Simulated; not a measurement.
**PtI2: from a first guess to the relaxed fluorite type**

First guess:

```yaml
crystal:
  lattice:
    - [0.00000, 3.10709, 3.10709]
    - [3.10709, 0.00000, 3.10709]
    - [3.10709, 3.10709, 0.00000]
  atoms:
    - { symbol: Pt, position: [0.00000, 0.00000, 0.00000] }
    - { symbol: I, position: [0.25000, 0.25000, 0.25000] }
    - { symbol: I, position: [0.75000, 0.75000, 0.75000] }
```

All numbers below come from DFT, PBE, PAW with the program's default frozen-core files, scalar-relativistic.

Cell and atoms relax within the symmetry of the start on a 11×11×11 k mesh with 0.08 eV Fermi–Dirac smearing.

The start is built from a prototype, known or not as a phase of this compound; the cutoff is 420 eV.

No spin–orbit coupling, which matters for the heavy atoms here.

(1) What is the pressure of the first guess?

(2) What does it relax to?

(3) How much energy does the relaxation release?

## Answers

(1) 55.0 GPa.

(2) a = 7.096 Å, b = 7.096 Å, c = 7.096 Å, α = 90.00°, β = 90.00°, γ = 90.00° (conventional cell), 29.77 Å³ per atom:
```cif
data_structure
_symmetry_space_group_name_H-M 'Fm-3m'
_symmetry_Int_Tables_number 225
_cell_length_a 7.0957
_cell_length_b 7.0957
_cell_length_c 7.0957
_cell_angle_alpha 90.000
_cell_angle_beta 90.000
_cell_angle_gamma 90.000
_cell_volume 357.26
loop_
_atom_site_label
_atom_site_type_symbol
_atom_site_symmetry_multiplicity
_atom_site_Wyckoff_symbol
_atom_site_fract_x
_atom_site_fract_y
_atom_site_fract_z
_atom_site_occupancy
Pt1 Pt 4 a 0.00000 0.00000 0.00000 1
I1 I 8 c 0.25000 0.75000 0.75000 1
```

(3) 1127 meV/atom.

Timing: the run behind this (3 atoms in its input) took 63 s (wall time) on one thread (processor not recorded). The command was `dft run input.yaml --threads 1 --pin off --max-ram 3072MiB --backend cpu --events-out ev --progress --plain --runs-dir out`. The program was a development build.
